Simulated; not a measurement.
CdClBr (Janus 2H monolayer), relaxed with r2SCAN. The sheet's in-plane cell has a = 3.784 Å, b = 3.784 Å (γ = 120.0°), and its outermost atoms lie 3.34 Å apart along the normal. Cd has 3 Cl at 2.69 Å and 3 Br at 2.81 Å; Cl has 3 Cd at 2.69 Å; Br has 3 Cd at 2.81 Å.

```cif
data_structure
_symmetry_space_group_name_H-M 'P 1'
_symmetry_Int_Tables_number 1
_cell_length_a 3.7840
_cell_length_b 3.7840
_cell_length_c 30.2395
_cell_angle_alpha 90.000
_cell_angle_beta 90.000
_cell_angle_gamma 120.000
_cell_volume 374.97
loop_
_atom_site_label
_atom_site_type_symbol
_atom_site_fract_x
_atom_site_fract_y
_atom_site_fract_z
_atom_site_occupancy
Cd1 Cd 0.33333 0.66667 0.29965 1
Cl1 Cl 0.66667 0.33333 0.35183 1
Br1 Br 0.66667 0.33333 0.24139 1
```
Periodic in the plane only; c spans the vacuum.

The questions ask for values computed with a PAW code on this geometry. Simulation only: spin-unpolarised, and no claim that this is the phase found in nature.

Given (12×12×1 mesh): With LDA the gap is 2.34 eV and direct, at Γ.

Task: How does the gap change from LDA to LC-ωPBE (6×6×1)?

Result: With LC-ωPBE the gap is 8.75 eV and direct, at Γ. The gap differs by +6.41 eV from LDA's.

Task: Estimate the gap with Hartree-Fock on 6×6×1.

Result: The Hartree-Fock gap is direct at Γ: 10.28 eV. The gap differs by +7.94 eV from LDA's.

Task: Order these levels by the gap that they give, smallest first.
A. LDA
B. r2SCAN
C. LC-ωPBE
D. PBE
E. HSE06
F. Hartree-Fock
G. PBE0

Result: A (2.34 eV), D (2.56 eV), B (3.06 eV), E (3.68 eV), G (4.38 eV), C (8.75 eV), F (10.28 eV).

Task: Roughly how does the cost of the Hartree-Fock run (6×6×1) compare with r2SCAN's (12×12×1)?

Result: About 11 times as much (18 core-minutes against 100 core-seconds, on 4 threads of Arm Neoverse N1, on a shared host).

Spin-orbit coupling is left out.

The meshes of the hybrids are coarse, so their gaps aren't converged to the digits shown.

For some runs the program warns that the potential is rough where the density is thin, which bears on empty states near the vacuum.
